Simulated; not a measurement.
AlN built on the zincblende prototype: a relaxation of cell and atoms in a PAW code (PBEsol). It starts from a supercell of the PBEsol minimum, slightly strained and with each coordinate displaced at random by about 0.03 Å.

```yaml
crystal:
  lattice:
    - [-0.0294894804, 4.420256992, 4.4594096924]
    - [4.2611920229, 0.0721843963, 4.3577358158]
    - [4.3324921991, 4.3898832916, 0.0008842201]
  atoms:
    - { symbol: Al, position: [0.0027285753, 0.0046405068, -0.0112644328] }
    - { symbol: "N", position: [0.1247620023, 0.116255348, 0.1418896698] }
    - { symbol: Al, position: [0.0039699399, 0.0039993639, 0.4962480996] }
    - { symbol: "N", position: [0.1305441657, 0.1171605038, 0.6212646447] }
    - { symbol: Al, position: [-3.34002e-05, 0.4992487058, 0.0059825824] }
    - { symbol: "N", position: [0.1211955425, 0.6322970571, 0.1237153879] }
    - { symbol: Al, position: [-0.0144176402, 0.5034473044, 0.5075913215] }
    - { symbol: "N", position: [0.1230783345, 0.626524065, 0.6232162496] }
    - { symbol: Al, position: [0.5041860308, 0.0012174072, 0.0030935066] }
    - { symbol: "N", position: [0.6243663087, 0.1199570759, 0.128268723] }
    - { symbol: Al, position: [0.5009229296, -0.0108167475, 0.5048629005] }
    - { symbol: "N", position: [0.6201726251, 0.126931407, 0.6199011605] }
    - { symbol: Al, position: [0.5119931478, 0.4970319985, -0.0059212155] }
    - { symbol: "N", position: [0.6265952829, 0.6120018239, 0.1298837034] }
    - { symbol: Al, position: [0.5079598311, 0.4990910573, 0.4971161469] }
    - { symbol: "N", position: [0.6189035423, 0.6286161816, 0.6250987155] }
kpoints:
  mp_grid: { grid: [4, 4, 4] }
hamiltonian:
  xc: pbesol
scf:
  occupations: { method: fermi_dirac, width: 0.05 }
relax:
  f_tol: 0.01
  cell: {}
  max_steps: 120
output:
  write_density: true
  write_potential: true
  elf: true
  volumetric_format: npy
```

The trajectory has 7 recorded frames, each with positions in Å and forces in eV/Å. The last, and any step after a large change of cell, is solved on a basis re-selected at its cell; pressure is positive in compression.

Step 1: energy 0.0 meV/atom from step 1, largest force component 1.614 eV/Å, pressure +3.22 GPa
```xyz
16
Lattice="-0.0295 4.4203 4.4594 4.2612 0.0722 4.3577 4.3325 4.3899 0.0009" Properties=species:S:1:pos:R:3:forces:R:3 pbc="T T T"
Al   -0.0291   -0.0371    0.0324    0.8846    0.8864   -0.3407
N     1.1064    1.1828    1.0631   -1.3562   -1.4206    1.2596
Al    2.1669    2.1963    0.0356    0.2577    0.0487   -1.6138
N     3.1870    3.3128    1.0933    0.9518   -0.2135    0.4456
Al    2.1533    0.0622    2.1755   -0.4691   -0.2350    0.3359
N     3.2268    1.1245    3.2960   -0.5328    0.8270   -0.3298
Al    4.3448    2.2009    2.1300   -0.9143    0.5310    1.5425
N     5.3662    3.3251    3.2796   -0.0667    0.6753   -0.4521
Al    0.0037    2.2423    2.2537   -0.6091   -0.8196   -0.7516
N     1.0485    3.3316    3.3072   -0.2117    0.2883    0.6117
Al    2.1265    4.4297    2.1871    1.1120   -1.1430    1.4881
N     3.2083    5.4718    3.3193    0.0739    1.3028   -0.1537
Al    2.0772    2.2730    4.4491    1.1496   -0.5210   -1.3748
N     3.1521    3.3841    5.4613    0.2858   -0.1606    1.2328
Al    4.2655    4.4636    4.4405    0.3365   -1.0944   -1.2993
N     5.3686    5.5252    5.4998   -0.8920    1.0481   -0.6005
```

Step 2: energy -33.2 meV/atom from step 1, largest force component 0.961 eV/Å, pressure +1.39 GPa
```xyz
16
Lattice="-0.0098 4.3816 4.3844 4.3482 -0.0001 4.3748 4.3485 4.3725 -0.0007" Properties=species:S:1:pos:R:3:forces:R:3 pbc="T T T"
Al   -0.0318   -0.0014    0.0014    0.7609    0.0988    0.0281
N     1.1161    1.1270    1.0753   -0.9608   -0.7109    0.5747
Al    2.1532    2.1955    0.0200    0.5735   -0.0175   -0.8756
N     3.2431    3.2840    1.0829    0.3294   -0.0615    0.3628
Al    2.1802    0.0199    2.1834   -0.1887   -0.2825    0.0182
N     3.2700    1.0741    3.2852   -0.2783    0.7291   -0.0897
Al    4.3661    2.1814    2.1712   -0.4149    0.1612    0.4019
N     5.4429    3.2711    3.2793   -0.2385    0.4290   -0.1343
Al    0.0047    2.2109    2.2019   -0.3750   -0.4414   -0.3881
N     1.0787    3.2788    3.2754   -0.0715    0.4362    0.3004
Al    2.1517    4.4017    2.1658    0.5142   -0.6843    0.6781
N     3.2541    5.4481    3.2818   -0.1218    0.7462   -0.0978
Al    2.1493    2.2137    4.3959    0.4185   -0.4339   -0.6330
N     3.2426    3.2944    5.4470    0.1607   -0.0334    0.6608
Al    4.3228    4.3946    4.3836    0.3792   -0.5037   -0.4634
N     5.4404    5.4540    5.4746   -0.4868    0.5686   -0.3432
```

Question: Estimate where the relaxation ends.

Answer:
Step 3: energy -44.0 meV/atom from step 1, largest force component 0.011 eV/Å, pressure -0.04 GPa
```xyz
16
Lattice="-0.0014 4.3796 4.3819 4.3714 0.0015 4.3789 4.3732 4.3786 -0.0003" Properties=species:S:1:pos:R:3:forces:R:3 pbc="T T T"
Al   -0.0036    0.0040   -0.0039    0.0080    0.0115   -0.0011
N     1.0896    1.1001    1.0905   -0.0005    0.0000   -0.0001
Al    2.1837    2.1944   -0.0045   -0.0010   -0.0059   -0.0014
N     3.2761    3.2889    1.0911    0.0028    0.0004   -0.0018
Al    2.1830    0.0060    2.1850    0.0000   -0.0048    0.0038
N     3.2753    1.1012    3.2807   -0.0010   -0.0049   -0.0017
Al    4.3699    2.1942    2.1854   -0.0050    0.0085    0.0032
N     5.4625    3.2906    3.2799   -0.0100   -0.0021    0.0002
Al   -0.0031    2.1942    2.1868   -0.0052    0.0096   -0.0029
N     1.0892    3.2903    3.2821   -0.0089   -0.0042   -0.0088
Al    2.1829    4.3842    2.1861    0.0022   -0.0113    0.0104
N     3.2754    5.4793    3.2811    0.0010    0.0006    0.0060
Al    2.1814    2.1955    4.3764    0.0096   -0.0054   -0.0018
N     3.2743    3.2904    5.4712    0.0051    0.0027    0.0036
Al    4.3679    4.3844    4.3760    0.0059   -0.0062   -0.0065
N     5.4610    5.4791    5.4708   -0.0030    0.0114   -0.0012
```

Step 4: energy -44.0 meV/atom from step 1, largest force component 0.001 eV/Å, pressure 0.00 GPa
```xyz
16
Lattice="-0.0006 4.3786 4.3803 4.3731 0.0016 4.3781 4.3748 4.3781 -0.0001" Properties=species:S:1:pos:R:3:forces:R:3 pbc="T T T"
Al   -0.0030    0.0047   -0.0041    0.0001    0.0002   -0.0001
N     1.0902    1.0999    1.0905   -0.0001   -0.0004   -0.0002
Al    2.1844    2.1938   -0.0042    0.0002    0.0001    0.0000
N     3.2775    3.2889    1.0905    0.0000   -0.0002   -0.0002
Al    2.1836    0.0056    2.1849    0.0003    0.0000    0.0003
N     3.2767    1.1007    3.2796   -0.0001   -0.0001   -0.0003
Al    4.3710    2.1946    2.1849   -0.0001   -0.0001    0.0000
N     5.4641    3.2897    3.2795   -0.0001   -0.0001    0.0000
Al   -0.0033    2.1940    2.1860   -0.0002    0.0005    0.0003
N     1.0898    3.2891    3.2807    0.0000   -0.0001   -0.0003
Al    2.1841    4.3831    2.1860   -0.0002   -0.0001    0.0003
N     3.2773    5.4782    3.2806   -0.0001    0.0001   -0.0001
Al    2.1833    2.1948    4.3751    0.0001    0.0000    0.0001
N     3.2764    3.2900    5.4697    0.0001   -0.0002   -0.0001
Al    4.3706    4.3839    4.3750    0.0003    0.0002    0.0004
N     5.4638    5.4790    5.4697   -0.0001    0.0000   -0.0002
```

Step 5: energy -44.6 meV/atom from step 1, largest force component 0.001 eV/Å, pressure +0.09 GPa
```xyz
16
Lattice="-0.0006 4.3786 4.3803 4.3731 0.0016 4.3781 4.3748 4.3781 -0.0001" Properties=species:S:1:pos:R:3:forces:R:3 pbc="T T T"
Al   -0.0030    0.0047   -0.0041    0.0004   -0.0001    0.0001
N     1.0902    1.0999    1.0905   -0.0004   -0.0001   -0.0004
Al    2.1844    2.1938   -0.0042    0.0005   -0.0001    0.0003
N     3.2775    3.2889    1.0905   -0.0003    0.0001   -0.0004
Al    2.1836    0.0056    2.1849    0.0005   -0.0003    0.0005
N     3.2767    1.1007    3.2796   -0.0004    0.0002   -0.0005
Al    4.3710    2.1946    2.1849    0.0002   -0.0004    0.0002
N     5.4641    3.2897    3.2795   -0.0003    0.0001   -0.0002
Al   -0.0033    2.1940    2.1860    0.0001    0.0003    0.0006
N     1.0898    3.2891    3.2807   -0.0002    0.0002   -0.0005
Al    2.1841    4.3831    2.1860    0.0000   -0.0003    0.0005
N     3.2773    5.4782    3.2806   -0.0004    0.0003   -0.0003
Al    2.1833    2.1948    4.3751    0.0003   -0.0003    0.0004
N     3.2764    3.2900    5.4697   -0.0001    0.0001   -0.0003
Al    4.3706    4.3839    4.3750    0.0006   -0.0001    0.0006
N     5.4638    5.4790    5.4697   -0.0004    0.0003   -0.0004
```

Step 6: energy -44.6 meV/atom from step 1, largest force component 0.000 eV/Å, pressure 0.00 GPa
```xyz
16
Lattice="0.0000 4.3777 4.3778 4.3774 0.0000 4.3778 4.3775 4.3777 0.0000" Properties=species:S:1:pos:R:3:forces:R:3 pbc="T T T"
Al   -0.0031    0.0049   -0.0042    0.0000    0.0001    0.0000
N     1.0912    1.0993    1.0902    0.0000    0.0000    0.0001
Al    2.1856    2.1937   -0.0042    0.0000    0.0001   -0.0001
N     3.2800    3.2882    1.0902    0.0000    0.0000    0.0000
Al    2.1856    0.0049    2.1847    0.0000    0.0001    0.0000
N     3.2799    1.0993    3.2791    0.0001    0.0000    0.0000
Al    4.3743    2.1937    2.1846    0.0000    0.0000    0.0001
N     5.4687    3.2882    3.2791    0.0000   -0.0002    0.0000
Al   -0.0031    2.1937    2.1847    0.0000    0.0000   -0.0001
N     1.0912    3.2882    3.2791    0.0000    0.0000    0.0000
Al    2.1856    4.3826    2.1847    0.0000    0.0000    0.0001
N     3.2800    5.4770    3.2791   -0.0001    0.0000    0.0000
Al    2.1856    2.1937    4.3736   -0.0001    0.0000    0.0001
N     3.2799    3.2882    5.4680    0.0001    0.0000   -0.0001
Al    4.3743    4.3826    4.3736    0.0000    0.0001    0.0002
N     5.4687    5.4770    5.4680    0.0000   -0.0001   -0.0001
```

Step 7: energy -44.6 meV/atom from step 1, largest force component 0.000 eV/Å, pressure 0.00 GPa
```xyz
16
Lattice="0.0000 4.3777 4.3778 4.3774 0.0000 4.3778 4.3775 4.3777 0.0000" Properties=species:S:1:pos:R:3:forces:R:3 pbc="T T T"
Al   -0.0031    0.0049   -0.0042    0.0000    0.0000    0.0000
N     1.0912    1.0993    1.0902    0.0000    0.0000    0.0001
Al    2.1856    2.1937   -0.0042    0.0000    0.0001   -0.0001
N     3.2800    3.2882    1.0902    0.0000    0.0000    0.0000
Al    2.1856    0.0049    2.1847    0.0000    0.0001    0.0000
N     3.2799    1.0993    3.2791    0.0001    0.0000   -0.0001
Al    4.3743    2.1937    2.1846    0.0000    0.0000    0.0001
N     5.4687    3.2882    3.2791    0.0000   -0.0002    0.0000
Al   -0.0031    2.1937    2.1847    0.0000   -0.0001   -0.0001
N     1.0912    3.2882    3.2791    0.0000    0.0000    0.0000
Al    2.1856    4.3826    2.1847    0.0000    0.0000    0.0001
N     3.2800    5.4770    3.2791   -0.0001    0.0000    0.0000
Al    2.1856    2.1937    4.3736   -0.0001    0.0000    0.0001
N     3.2799    3.2882    5.4680    0.0001    0.0000   -0.0001
Al    4.3743    4.3826    4.3736    0.0000    0.0000    0.0002
N     5.4687    5.4770    5.4680    0.0000    0.0000   -0.0001
```

In 5 steps the volume changed by +1.1 %; between the first SCF and the last, each on a basis chosen for its cell, the energy fell by 44.6 meV an atom. At the end: space group F-43m (No. 216), cubic; a = 4.378 Å in the conventional setting, 10.49 Å³ an atom. Al has 4 N at 1.90 Å; N has 4 Al at 1.90 Å.

It took 120 s on 1 × NVIDIA H100 80GB HBM3 with 2 threads of AMD EPYC 7R13 Processor (Zen 3) (shared host), load about 1.0 per core; peak host memory 1.2 GiB.

No spin polarisation and no zero-point or thermal motion.
